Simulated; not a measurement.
The system is SiC.

```
CELL_PARAMETERS angstrom
0.00000 2.41751 2.41751
2.41751 0.00000 2.41751
2.41751 2.41751 0.00000
ATOMIC_POSITIONS crystal
Si 0.00000 0.00000 0.00000
C 0.50000 0.50000 0.50000
```

The cell was built by a generator and needn't be a form met in nature.

* Program: an electronic-structure code
* Task: relaxation of cell and atoms
* Functional: PBE0
* Potentials or basis: built-in PAW
* Cutoff: 420 eV (not typed: the program's choice for these potentials)
* k mesh: 5 × 5 × 5
* Occupations: fermi-dirac, width 0.05 eV
* Spin: no spin polarisation

At the start: volume 14.13 Å³/atom.

Task: Where does the relaxation end?

Result: It ends after 10 steps and the volume is 8.01 Å³/atom (-43.3 %); space group Fm-3m (No. 225, to 0.05 Å).

The path:
| step | energy change (eV) | largest force (eV/Å) | volume (Å³) |
| --- | --- | --- | --- |
| 1 | 0.0000 | 0.0000 | 28.26 |
| 2 | -1.1152 | 0.0000 | 24.32 |
| 3 | -2.1191 | 0.0000 | 20.77 |
| 4 | -2.7651 | 0.0000 | 17.58 |
| 5 | -2.8595 | 0.0000 | 15.29 |
| 6 | -2.8927 | 0.0000 | 16.12 |
| 7 | -2.8933 | 0.0000 | 16.02 |
| 8 | -2.8907 | 0.0000 | 16.02 |
| 9 | -2.8907 | 0.0000 | 16.01 |
| 10 | -2.8907 | 0.0000 | 16.01 |

Final structure:
```cif
data_structure
_symmetry_space_group_name_H-M 'P 1'
_symmetry_Int_Tables_number 1
_cell_length_a 2.8292
_cell_length_b 2.8292
_cell_length_c 2.8292
_cell_angle_alpha 60.000
_cell_angle_beta 60.000
_cell_angle_gamma 60.000
_cell_volume 16.01
loop_
_atom_site_label
_atom_site_type_symbol
_atom_site_fract_x
_atom_site_fract_y
_atom_site_fract_z
_atom_site_occupancy
Si1 Si 0.00000 0.00000 0.00000 1
C1 C 0.50000 0.50000 0.50000 1
```

Caveat: the k mesh is coarse (spacing up to 0.45 Å⁻¹), so the values aren't converged, least of all with exact exchange; the volume moved by over 15 %; the plane-wave basis is chosen anew once the cell has moved, so the energies of steps on either side of that aren't comparable; the PAW data sets come from PBE, with cores solved anew for the run's functional, which leaves a small shift of forces and pressure.

Timing: the PBE0 cell relaxation behind this (2 atoms in its input) took 56 s on one NVIDIA H100 GPU, with 2 threads of AMD EPYC 7R13 (Zen 3). The host was shared, and the program was a development build.
